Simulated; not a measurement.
## Abstraction of H: SnH3(CN) + C4H9 → SnH2(CN) + C4H10

Species: SnH3(CN), singlet; C4H9 (1-butyl radical) `[CH2]CCC`, doublet; SnH2(CN), doublet; C4H10 (butane) `CCCC`, singlet. A radical takes H: the energy is the difference in strength between the Sn–H bond broken and the C–H bond made.

Shapes, held fixed at every level: PBE0-D4/def2-TZVP. Flexible molecules stand in one conformer, not always the lowest. Programs: an electronic-structure code. The zero-point and thermal change to 298 K, harmonic and unscaled (PBE0-D4/def2-TZVP), is +16.7 kJ/mol.

Q: Estimate ΔH(298 K) of this reaction.

A: MP2/def2-TZVPP gives ΔH(298 K) = -106.6 kJ/mol; the levels span -108.5 to -77.9. The median of the levels is -98.3. No measured value is set beside it here. Open shells run unrestricted unless RO is named. For atoms past krypton def2 sets carry core potentials with scalar relativity. Correlated rows may include outer-core shells of Sn, which these sets cover unevenly. Core time is wall time times threads, on shared x86 and Arm servers, and rough.

```csv
level,kind,ΔH(298 K) (kJ/mol),core time (sum over the molecules)
HF/def2-TZVPP,Hartree–Fock,-77.9,–
r2SCAN-D4/def2-TZVPP,meta-GGA,-97.0,58 s
r2SCAN0-D4/def2-TZVPP,global hybrid,-95.7,74 s
wB97M-V/def2-TZVPP,range-separated hybrid,-106.4,2.5 min
wB97X-V/def2-TZVPP,range-separated hybrid,-98.3,1.8 min
CCSD(T)/def2-SVP,coupled cluster or CI,-108.5,2 min
MP2/def2-TZVPP,perturbation theory,-106.6,–
```

Every level makes hydrogen transfer from tin to the primary alkyl radical strongly exothermic, so the Sn–H bond is clearly weaker than the terminal C–H bond of butane that replaces it. The cause lies mainly in orbital size and energy: the diffuse 5s and 5p orbitals of tin overlap less well with hydrogen 1s than the compact valence orbitals of carbon do. The vibrational contribution works against the reaction, because a stiff C–H oscillator replaces a softer Sn–H one, but it offsets only a small part of the electronic driving force.

Hartree–Fock gives the least exothermic value, -77.9 kJ/mol, probably because it misses more correlation energy in the compact C–H bond pair than in the Sn–H pair. The sign is therefore secure, while the exact size of the bond-strength difference is less so. This driving force fits the familiar role of tin hydrides as hydrogen donors to alkyl radicals, though the speed of the transfer also depends on a barrier that reaction enthalpies alone do not give.

Run times: 28 timed runs behind this (inputs of 5 to 14 atoms) took 2.8 s to 3.1 min of wall time each (median 7.5 s), on 2 to 4 threads of Arm Neoverse V1 (where recorded), plus one NVIDIA H100 GPU for one of the runs. Of these: CCSD(T)/def2-SVP single point (4 runs), 2.8 to 14 s each on 2 to 4 threads; r2SCAN-D4/def2-TZVPP single point (4 runs), 3.1 to 6.5 s each on 2 to 4 threads; wB97M-V/def2-TZVPP single point (4 runs), 7 to 14 s each on 2 to 4 threads; PBE0-D4/def2-TZVP vibrational analysis (4 runs), 46 s to 3.1 min each on 2 to 4 threads. This isn't a like-for-like benchmark. Some hosts and some GPUs were shared with other jobs. The program was a development build.
